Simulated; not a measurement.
YbSi2Ag2: what a change of magnetization.spin_polarized, scf.max_iter does

All numbers are calculated (PBE, no spin polarisation, no spin-orbit coupling; PAW set soft_2, 420 eV, k-mesh 10×10×10), not measured. These are the settings of the reference run.

Cell:

```xyz
5
Lattice="-2.1009 2.1009 5.3448 2.1009 -2.1009 5.3448 2.1009 2.1009 -5.3448" Properties=species:S:1:pos:R:3 pbc="T T T"
Yb    0.0000    0.0000    0.0000
Ag    0.0000    2.1009    2.6724
Ag    2.1009    0.0000    2.6724
Si    0.0000    0.0000    4.2019
Si    0.0000    0.0000    6.4877
```

The reference run of this cell is solved again as a single point with these keys changed:

| key | reference run | changed run |
| --- | --- | --- |
| magnetization.spin_polarized | not typed | yes please |
| scf.max_iter | not typed | 50 |

Does this change matter?

It is refused before the calculation starts. Message: Error: YAML parse error: error: line 26 column 19: invalid boolean (strict mode expects true/false)
  --> <input>:26:19
   |
24 |   stress: true
25 | magnetization:
26 |   spin_polarized: "yes please"
   |                   ^ invalid boolean (strict mode expects true/false)
